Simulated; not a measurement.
# LiF: a single-point run

Aim: a sound single-point run of LiF. The structure is shown as the input types it. The cell is built on a prototype (CsCl type) and needn't be the phase found in nature.

Computed with an electronic-structure code (density functional or hybrid calculation with the settings of its input, plane waves (as first typed), unless a step's input says otherwise).

3 further runs of the same task are left out: 3 that didn't finish.

### Step 1. Starting point

Symmetry: Pm-3m, No. 221, cubic system. The conventional cell has a = 2.516 Å, b = 2.516 Å, c = 2.516 Å, α = 90.00°, β = 90.00°, γ = 90.00°. Around Li (site symmetry m-3m) lie 8 F at 2.18 Å. F (site symmetry m-3m) is surrounded by 8 Li at 2.18 Å.

Structure file:

```
Li F
1.0
     2.51626    0.00000    0.00000
     0.00000    2.51626    0.00000
     0.00000    0.00000    2.51626
Li F
1 1
Direct
  0.00000 0.00000 0.00000
  0.50000 0.50000 0.50000
```

### Step 2. Running it

input.yaml reads:

```yaml
crystal:
  lattice:
    - [2.5162584444, 0.0, 0.0]
    - [0.0, 2.5162584444, 0.0]
    - [0.0, 0.0, 2.5162584444]
  atoms:
    - { symbol: Li, position: [0.0, 0.0, 0.0] }
    - { symbol: F, position: [0.5, 0.5, 0.5] }
kpoints:
  mp_grid: { grid: [8, 8, 8] }
hamiltonian:
  xc: r2scan
scf:
  occupations: { method: fixed }
  n_extra_bands: 4
  max_iter: 100
output:
  forces: true
  stress: true
  eigenvalues: true
basis:
  ecutwfc: 160
```

Run with:

```sh
$ dft run input.yaml --threads 4 --pin off --max-ram 3686MiB --backend cpu --events-out ev --progress --plain --runs-dir out
```

**Question.** How will this run end, and is anything wrong with its input?

The run converged and reported no error, with warnings (cutoff below recommended). It gives a pressure of -23 GPa, which is large.

In the input, basis.ecutwfc is 160. With so few plane waves the basis is incomplete by a wide margin. The potentials' recommended cutoff is 500 eV.

To check: delete basis.ecutwfc (the default then holds).

Of two timed runs behind this (inputs of 2 atoms), the shorter needed 0.29 s of wall time and the longer 0.53 s, on 4 threads (processor not recorded). Of these: r2SCAN single point, 0.53 s. The program was a development build.
